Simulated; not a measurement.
Relaxed sheet of GaSb (a trial structure of the honeycomb type):

```yaml
crystal:
  lattice:
    - [4.34915, 0.00000, 0.00000]
    - [-2.17458, 3.76647, 0.00000]
    - [0.00000, 0.00000, 28.00000]
  periodic: [true, true, false]
  atoms:
    - { symbol: Ga, position: [0.33333, 0.66667, 0.51258] }
    - { symbol: Sb, position: [0.66667, 0.33333, 0.48742] }
```

Computed with DFT PBE+D3(BJ), scalar-relativistic, plane waves, PAW. Plane waves to 420 eV, a k mesh through Γ of 12×12×1 on the computed 2-atom cell and Gaussian smearing (0.01 eV); no spin polarisation. No periodic images along c.

Atoms relax at each strain; stress is positive in compression. Unstrained: gap 0.94 eV, thickness 0.704 Å.

Question: How does it respond to biaxial strain of -4, -2, +2, +4, +7 %?

Answer:
| strain (%) | ΔE (meV/cell) | σxx (N/m) | σyy (N/m) | gap | thickness (Å) |
| --- | --- | --- | --- | --- | --- |
| -4 | 90.4 | 2.38 | 2.38 | 0.75 eV | 0.811 |
| -2 | 21.8 | 1.11 | 1.11 | 1.04 eV | 0.753 |
| +2 | 19.9 | -0.93 | -0.93 | 0.55 eV | 0.664 |
| +4 | 75.7 | -1.69 | -1.69 | 0.22 eV | 0.636 |
| +7 | 210.9 | -2.44 | -2.44 | none (metal or semimetal) | 0.595 |

Spin-orbit coupling is left out, which matters for the bands of heavy elements. The smearing is narrow for a metal on this mesh. Gaps are read on the k points sampled, so a band crossing between them can be missed.

Wall-clock times with 2 atoms in the input, where recorded: PBE+D3(BJ) relaxation (5 runs), 35 to 41 s each on one thread of Intel Xeon 6975P-C (Granite Rapids); PBE+D3(BJ) cell relaxation, 1.8 min on one thread of AMD EPYC 7R43 (Zen 3). Each time covers all that its run computed. The hosts were shared with other jobs. The program was a development build.
